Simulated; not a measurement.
A set of 12 reactions (hydrogen abstraction), with CCSD(T)/CBS values in kJ/mol:

```tsv
reaction	ΔE
`C[SiH2][TeH]` + `[CH3]`• → `C[SiH2][Te]`• + CH₄	-155.1
`O[SiH2][SiH3]` + Cl• → `O[SiH][SiH3]`• + HCl	-54.9
`[F][SbH][SiH3]` + `[CH3]`• → `[F][Sb][SiH3]`• + CH₄	-180.6
`F[SiH2][SiH2]Cl` + Cl• → `F[SiH][SiH2]Cl`• + HCl	-47.4
`F[SiH2][SiH2]Cl` + `[CH3]`• → `F[SiH][SiH2]Cl`• + CH₄	-69.1
`CBS` + `[OH]`• → `C[B]S`• + H₂O	-72.1
`COBS` + `F[C](F)F`• → `CO[B]S`• + `FC(F)F`	-18.6
`[F][SbH][SiH3]` + `[OH]`• → `[F][Sb][SiH3]`• + H₂O	-237.9
`C[NH][GeH]([F])[F]` + H• → `C[NH][Ge]([F])[F]`• + H₂	-77.9
`[NH2][AlH][Br]` + F• → `[NH2][Al][Br]`• + H–F	-220.5
`C[NH][GeH]([F])[F]` + F• → `C[NH][Ge]([F])[F]`• + H–F	-213.2
`[OH][Ga]([F])[Cl]` + `F[C](F)F`• → `[O][Ga]([F])[Cl]`• + `FC(F)F`	59.5
```

Isolated molecules relaxed with PBE0-D4/def2-TZVP; ΔE leaves out vibrations. CCSD(T)/CBS is the MP2 limit (def2-TZVPP, def2-QZVPP) plus CCSD(T) − MP2 in def2-TZVPP, frozen cores. This one scheme is used for every species, atoms too. Functionals use def2-TZVPP. B3LYP here is the variant with VWN-RPA as its local correlation; programs differ in this. No spin–orbit coupling; open shells (•) take unrestricted orbitals. Spin–orbit coupling would lower the free atoms: a little for Cl, F. Elements past krypton have def2 core potentials. Bonds to Br, Ga, Ge, Sb, Te are less sure, by a few kJ/mol each and by 10 to 20 or more in all where they break to atoms, as the def2 sets lack core-valence functions. Scalar relativity is left out up to krypton. One conformer a species, not always the lowest.

Question: Give the mean, mean absolute and largest difference (level minus CCSD(T)/CBS, kJ/mol) for: PBE-D4, r2SCAN-D4, ωB97X-V, ωB97M-V, B2PLYP, PBE0, B3LYP, HF/def2-TZVPP, MP2/def2-TZVPP, CCSD/def2-TZVPP, HF/def2-QZVPP, HF/CBS(def2), MP2/CBS(def2), CCSD/CBS(def2). (Estimate.)

Answer: the program gave:
```
          level   mean  mean absolute  largest
         PBE-D4  -15.9           18.2    -46.9
      r2SCAN-D4   -5.1            9.2    -27.8
        ωB97X-V    3.8            8.3     19.9
        ωB97M-V   -1.2            8.0     18.0
         B2PLYP   -0.9            5.7    -16.6
           PBE0   -4.6            7.0    -13.6
          B3LYP   -3.7            9.6    -35.5
  HF/def2-TZVPP   41.8           51.3    116.6
 MP2/def2-TZVPP   -5.1           10.5    -19.3
CCSD/def2-TZVPP    7.5           10.5     22.5
  HF/def2-QZVPP   41.2           50.5    115.1
   HF/CBS(def2)   41.1           50.4    114.9
  MP2/CBS(def2)   -9.0           15.7    -31.8
 CCSD/CBS(def2)    3.6            4.6     10.0
```

The largest T1 diagnostic in the set is 0.016, for `O[SiH][SiH3]`• (customary mark 0.045).

CCSD(T)/CBS is a level of theory with its own doubt, and the functionals carry their triple-zeta basis error, so these figures describe this set and don't rank the functionals.

Wall-clock times of runs on species here (2 to 10 atoms): PBE-D4/def2-TZVPP single point (27 runs), 0.1 to 8.5 s each on 2 to 4 threads; r2SCAN-D4/def2-TZVPP single point (27 runs), 0.2 to 17 s each on 2 to 4 threads; CCSD(T)/def2-QZVPP single point (12 runs), 0.15 to 44 s each on 2 to 4 threads, plus one NVIDIA H100 GPU for 4 of the runs; wB97M-V/def2-TZVPP single point (27 runs), 0.15 to 38 s each on 2 to 4 threads; CCSD(T)/def2-TZVPP single point (27 runs), 0.1 s to 5 min each on 2 to 4 threads, plus one NVIDIA H100 GPU for 6 of the runs; PBE0-D4/def2-TZVP vibrational analysis (25 runs), 0.15 s to 9.2 min each on 2 to 4 threads. They ran on various AMD EPYC, Arm Neoverse and Intel Xeon processors (where recorded). Some hosts and some GPUs were shared, so the times are rough. The program was a development build.
